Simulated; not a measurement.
Theory: DFT PBE, scalar-relativistic, plane waves, PAW. Cutoff 420 eV, Γ-centred meshes of about 0.25 Å⁻¹ or finer for metals and 0.3 Å⁻¹ for insulators (2π included), Gaussian smearing. Collinear spin where magnetic atoms keep a moment.

Relaxed structures of Zr2NbTe4, with energies over the first row. Coordination counts Te atoms around Nb and Zr (those within 1.25 times the shortest such distance or 1.15 times the sum of covalent radii, 1.27 where that leaves under three).

| # | form | sites | V (Å³/atom) | coordination | ΔE (meV/atom) | moments |
| --- | --- | --- | --- | --- | --- | --- |
| 1 | P2_1/m | Zr 2e, 2e; Nb 2e; Te 2e, 2e, 2e, 2e | 29.0 | Zr 6, Nb 6 | 0 | no moments |
| 2 | P-3m1 | Zr 2c; Nb 1a; Te 2d, 2d | 26.2 | Zr 6, Nb 6 | 132 | no moments |

A further structure, relaxed alike (ferromagnetic moments up to 0.5 μB):

```cif
data_structure
_symmetry_space_group_name_H-M 'C2/m'
_symmetry_Int_Tables_number 12
_cell_length_a 15.1130
_cell_length_b 3.8098
_cell_length_c 7.2326
_cell_angle_alpha 90.000
_cell_angle_beta 117.322
_cell_angle_gamma 90.000
_cell_volume 369.98
loop_
_atom_site_label
_atom_site_type_symbol
_atom_site_symmetry_multiplicity
_atom_site_Wyckoff_symbol
_atom_site_fract_x
_atom_site_fract_y
_atom_site_fract_z
_atom_site_occupancy
Zr1 Zr 4 i 0.24877 0.50000 0.70144 1
Nb1 Nb 2 a 0.00000 0.00000 0.00000 1
Te1 Te 4 i 0.10102 0.00000 0.43662 1
Te2 Te 4 i 0.36847 0.00000 0.04356 1
```

Task: Where does it fall in the ranking, and at what energy?

Result: It falls between rows 1 and 2, 79 meV/atom above row 1, with space group C2/m (No. 12) and 26.4 Å³/atom. Counting Te atoms around Nb and Zr, this cell and row 1 both have Zr 6, Nb 6. Zr is surrounded by 6 Te at 2.87–3.09 Å and 1 Nb at 3.40 Å; around Nb lie 6 Te at 2.81–2.87 Å and 2 Zr at 3.40 Å; Te on its first site is surrounded by 1 Nb at 2.81 Å and 3 Zr at 2.87–2.89 Å; around Te on its second site lie 2 Nb at 2.87 Å and 3 Zr at 2.99–3.09 Å.

No dispersion correction is applied, so the spacing and binding between layers, chains or molecules are poorly described (P-3m1), and this can change margins and order among such cells. These runs have no spin–orbit coupling, which can matter for Te. Another magnetic order may lie lower. Trial moments fell under 0.15 μB along the way in P-3m1; another start might hold them. Cells relaxed within their symmetry can be saddle points.

Wall times, where recorded: PBE single point (7 atoms), 28 s; PBE cell relaxation (3 runs, 7 to 14 atoms), 88 s to 17 min each. They ran on one thread of AMD EPYC 7R43 (Zen 3). Launch command: `dft run input.yaml --threads 1 --pin off --max-ram 2560MiB --backend cpu --events-out ev --progress --plain --runs-dir out`. Each time covers all that its run computed. The hosts were shared, so the times are rough. The program was a development build.
